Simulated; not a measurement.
Bi started on a Ga site and Bi started on a Ga site, 5.44 Å apart on the ideal sites in zincblende GaP, 64 atoms, charge 0

All numbers come from an electronic-structure code (PAW, plane waves, no spin–orbit coupling) at the single k point (¼, ¼, ¼) without its symmetry partners. The atoms were relaxed with PBEsol in a fixed cell; other functionals are single points on those atoms unless said otherwise. The valence top and gap of the host come from its small cell on a dense mesh, with the band extrema sought between the mesh points, lined up by the mean potential, PBEsol gap 1.45 eV, HSE06 gap 2.24 eV, r²SCAN gap 1.83 eV.

Relaxed structure:

```
Ga Bi P
1.0
    10.87698    0.00000    0.00000
     0.00000   10.87698    0.00000
     0.00000    0.00000   10.87698
Ga Bi P
30 2 32
Cartesian
  10.8761 10.8613 10.8597
  10.8538 10.8684 5.4372
  10.8543 5.4396 10.8661
  5.4399 10.8611 10.8581
  5.4157 10.8682 5.4363
  5.4149 5.4402 10.8673
  2.7491 2.7321 0.0415
  2.7693 2.6282 5.5099
  2.7162 8.1776 0.0023
  2.6582 8.2483 5.4435
  8.1876 2.7307 0.0411
  8.2087 2.6272 5.5100
  8.1539 8.1781 0.0026
  8.0968 8.2506 5.4437
  2.7496 0.0441 2.7290
  2.7153 0.0044 8.1763
  2.7695 5.5126 2.6258
  2.6582 5.4450 8.2459
  8.1885 0.0438 2.7276
  8.1534 0.0065 8.1763
  8.2089 5.5119 2.6258
  8.0964 5.4459 8.2482
  0.0735 2.7095 2.7068
  0.0377 2.6535 8.2650
  0.0387 8.2684 2.6525
  10.8505 8.1620 8.1589
  5.5123 2.7107 2.7088
  5.4761 2.6520 8.2683
  5.4759 8.2702 2.6495
  5.4112 8.1607 8.1571
  10.7223 5.2852 5.2829
  5.2827 5.2867 5.2849
  1.3695 1.3332 1.3307
  1.3262 1.3262 6.8126
  1.3257 6.8153 1.3244
  1.3865 6.8293 6.8273
  6.8066 1.3341 1.3317
  6.7632 1.3273 6.8122
  6.7647 6.8150 1.3254
  6.8273 6.8297 6.8269
  4.1332 4.0927 1.3777
  3.9153 3.8867 7.1057
  4.0697 9.5636 1.3318
  4.0630 9.5289 6.8069
  9.5717 4.0923 1.3760
  9.3529 3.8893 7.1046
  9.5096 9.5602 1.3338
  9.5017 9.5294 6.8088
  4.1332 1.3795 4.0908
  4.0691 1.3347 9.5613
  3.9148 7.1085 3.8848
  4.0638 6.8093 9.5250
  9.5720 1.3787 4.0900
  9.5096 1.3360 9.5595
  9.3526 7.1079 3.8863
  9.5027 6.8105 9.5261
  1.6921 3.9185 3.9159
  1.3486 4.0741 9.5829
  1.3499 9.5866 4.0725
  1.3521 9.5063 9.5051
  7.1302 3.9205 3.9187
  6.7867 4.0745 9.5848
  6.7880 9.5866 4.0705
  6.7909 9.5050 9.5021
```

Chemical potentials μ are those of reference phases of the elements at zero temperature by the same functional (the usual solids, diamond for C, grey Sn, and the molecules H2, N2, O2, F2, Cl2, Br2 and S8).

```
functional  E(defect) − E(host) − Σ nμ + q·E_VBM (eV)  monopole (eV)  alignment (eV)  formation energy at E_F = VBM (eV)  moment (μB)            wall time, shared host
    PBEsol                                       5.43           0.00            0.00                                5.43  0 (no spin)  20 s on NVIDIA H100 (relaxation)
     HSE06                                       6.68           0.00            0.00                                6.68  0 (no spin)               46 s on NVIDIA H100
    r²SCAN                                       6.44           0.00            0.00                                6.44  0 (no spin)              7.5 s on NVIDIA H100
```

HSE06 one-electron levels near the gap (the ten most localised at most), from the host's valence top:

```csv
level (eV),spin,filling,atoms sharing it,element of the atom with most weight
-0.14,both,2.00,51.9,spread
-0.13,both,2.00,51.3,spread
0.82,both,2.00,17.0,P
1.00,both,2.00,17.3,P
```

r²SCAN one-electron levels near the gap (the ten most localised at most), from the host's valence top:

```tsv
level (eV)	spin	filling	atoms sharing it	element of the atom with most weight
-0.11	both	2.00	51.5	spread
-0.11	both	2.00	52.1	spread
0.73	both	2.00	17.1	P
0.90	both	2.00	17.5	P
```

All elements are taken at their own reference at once; growth conditions shift these energies, within the limits that competing phases set.

One k point and a cell of this size can leave errors of several tenths of an eV in such numbers.

Both hybrid and meta-GGA calculations place two filled, fairly localised levels in the gap, somewhat below its middle; HSE06 puts them at 0.82 and 1.00 eV. Bi brings two more valence electrons than the Ga it replaces. These most likely remain as a 6s pair on each Bi, pushed up into the gap by antibonding mixing with P 3p, which would explain the large P weight. The neutral pair thus holds electrons in deep donor-like states rather than in the conduction band.

The high formation energy fits the strain of placing large Bi on the small cation site, where it pushes the surrounding P outwards, together with the cost of filling antibonding states. Both Bi atoms also move off-centre along the same body diagonal. Lone-pair activity is one possible cause, but the single k point singles out that same direction and could produce the shift by itself. Without the energy of an isolated substitutional Bi, the results don't show whether the two atoms attract each other.
